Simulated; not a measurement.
# Cs₂GeAs₂, a known structure type with other elements, at an estimated volume

```
CELL_PARAMETERS angstrom
-0.03992 0.00873 6.88234
7.18885 -3.83539 3.39424
7.20686 3.79386 -3.47840
ATOMIC_POSITIONS crystal
Cs 0.34631 0.01074 0.69873
Cs 0.66133 0.99757 0.31347
Cs 0.15543 0.70260 0.01868
Cs 0.83463 0.31223 0.98208
Ge 0.25233 0.51457 0.49029
Ge 0.75814 0.50411 0.49798
As 0.33647 0.77375 0.42783
As 0.67148 0.23626 0.56692
As 0.15437 0.43191 0.77991
As 0.83182 0.57204 0.23354
```

Single point with r2SCAN, no spin polarisation. Cutoff 500 eV, PAW datasets, 4×3×3 Γ-centred k mesh, fermi-dirac filling (width 0.0311 eV).

What is the band gap?

The gap on the k mesh is 0.85 eV; the mesh may miss the band edges, so the true gap of this level can be smaller.

Give the Bader charges.

Bader charges in e: Cs +0.74, Ge +0.31 to +0.36, As -0.93 to -0.89. In the mean Cs gives up most and As takes most.

What is the character of the valence top and the conduction bottom?

Within 0.7 eV of the edges, the states project mainly on As p (93 %) below the gap and on As p (56 %) and Ge s (21 %) above it.

Describe some of the short contacts.

Ge–As at 2.51 Å: least valence density 0.47 e/Å³ and ELF 0.71 there, a shared, covalent-like contact. Cs–As at 3.54 Å: least valence density 0.10 e/Å³ and ELF 0.10 there, a closed-shell (ionic or weak) contact. Cs–Ge at 3.62 Å: least valence density 0.06 e/Å³ and ELF 0.04 there, a closed-shell (ionic or weak) contact. Both are smooth PAW fields, read partly inside the augmentation spheres.

Where is the largest force?

The largest is on As9: 1.61 eV/Å, components (-1.06, -0.99, 0.69). It makes 62° with the line to a nearest neighbour, Ge6 at 2.51 Å.

Origin: a known structure type with other elements, at an estimated volume, so it need not be a known compound. Caveats: an odd or shifted mesh can miss the band edges, so this level's true gap may be smaller; atoms or cell far from equilibrium.

The run behind this (10 atoms in its input) took 3.1 min on one thread (processor not recorded). The program was a development build.
